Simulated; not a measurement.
## What relativity does to ScPt

```
CELL_PARAMETERS angstrom
3.30363 0.00000 0.00000
0.00000 3.30363 0.00000
0.00000 0.00000 3.30363
ATOMIC_POSITIONS crystal
Sc 0.50000 0.50000 0.50000
Pt 0.00000 0.00000 0.00000
```

The cell comes from a relaxation on PAW files under the same functional, begun from a database entry that needn't be the ground state.

All-electron LAPW under PBE, with a Γ-centred 13×13×13 k mesh, Fermi–Dirac smearing of 0.05 eV, no spin polarisation. The basis error target is 0.5 meV/atom. The same cell is solved at each level of relativity (Schrödinger's equation, the scalar-relativistic one, Dirac's), and each level may then relax the cell.

The elements are taken as Pt fcc, Sc hcp, each relaxed on PAW files under the same functional and computed by the same method as the compound; zero-point and thermal terms are left out. Formation energies keep the scalar-relativistic cells of compound and elements, so at the other levels neither side is at rest.

| level | P at the cell (GPa) | gap (eV) | ΔE(formation) at the fixed cells (eV/atom) | relaxed V (Å³/atom) |
| --- | --- | --- | --- | --- |
| scalar-relativistic | 0.00 | 0.00 | ? | 18.03 |
| non-relativistic | ? | 0.00 | -0.924 | 19.89 |
| with spin–orbit coupling | -0.36 | 0.00 | -1.185 | 17.98 |

Problem. What belongs in the row "scalar-relativistic", column "ΔE(formation) at the fixed cells (eV/atom)"?

Solution. -1.215.

Problem. What belongs in the row "non-relativistic", column "P at the cell (GPa)"?

Solution. 12.36.

Problem. Does scalar relativity shrink or swell this crystal?

Solution. It shrinks it by 9.4 % in volume against the non-relativistic cell.

Problem. How do the Löwdin populations move when relativity is switched off?

Solution. Pt 6s 1.12 → 0.96, Pt 5d 9.02 → 9.20 electrons an atom. The projections hold only the shells that the free atoms fill, so charge of other character is partly counted to these shells and partly left out.

Time and hardware: 6 timed runs behind this (inputs of 2 atoms) took 21 s to 9.6 min of wall time each (median 46 s), on 2 threads of Arm Neoverse V1. Launch command: `dft run input.yaml --threads 2 --pin off --max-ram 5120MiB --backend cpu --events-out ev --progress --plain --runs-dir out`. The hosts were shared, so the times are rough. The program was a development build.
